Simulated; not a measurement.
Computed with DFT PBE, scalar-relativistic, plane waves, PAW. Settings: cutoff 420 eV, Γ-centred meshes spaced at most about 0.3 Å⁻¹, and about 0.25 Å⁻¹ or finer for metals (2π included), Gaussian smearing. No spin polarisation.

Temperature and zero-point effects are left out.

Two relaxed structures of Sn₂Bi₂S:

A. Space group P6/mmm (No. 191), hexagonal, a = 5.506 Å, c = 8.213 Å. Sn is surrounded by 1 S at 2.44 Å, 1 Sn at 3.33 Å and 6 Bi at 3.59 Å; Bi has 3 Bi at 3.18 Å and 6 Sn at 3.59 Å; around S lie 2 Sn at 2.44 Å.

B. Space group P6/mmm (No. 191), hexagonal, a = 5.260 Å, c = 8.552 Å. Sn is surrounded by 3 Sn at 3.04 Å and 6 Bi at 3.50 Å; Bi is surrounded by 1 S at 2.54 Å, 1 Bi at 3.47 Å and 6 Sn at 3.50 Å; around S lie 2 Bi at 2.54 Å.

Question: Which arrangement of the elements on these sites is preferred, and by what margin?

Answer: A is lower, by 56 meV/atom. The two share one framework of sites and differ in which element sits where. A has space group P6/mmm (No. 191), 43.1 Å³/atom and no gap on its mesh; B has space group P6/mmm (No. 191), 41.0 Å³/atom and no gap. Counting Bi or Sn atoms around S (for each partner element, those within 1.25 times its shortest distance or 1.15 times the sum of covalent radii, where it is the nearest in units of that sum or under 1.3), A and B both have S 2. The lower one is the more open, so pressure narrows the difference. Even the lower one lies +0.20 eV/atom against the reference forms of the elements (uncorrected), so neither is stable at this level. Both come from invented guesses. The lowest form computed isn't among them: it has space group P-3m1 (No. 164), 29.4 Å³/atom and lies 134 meV/atom below the best shown.

These runs have no spin–orbit coupling, which can matter for Bi.
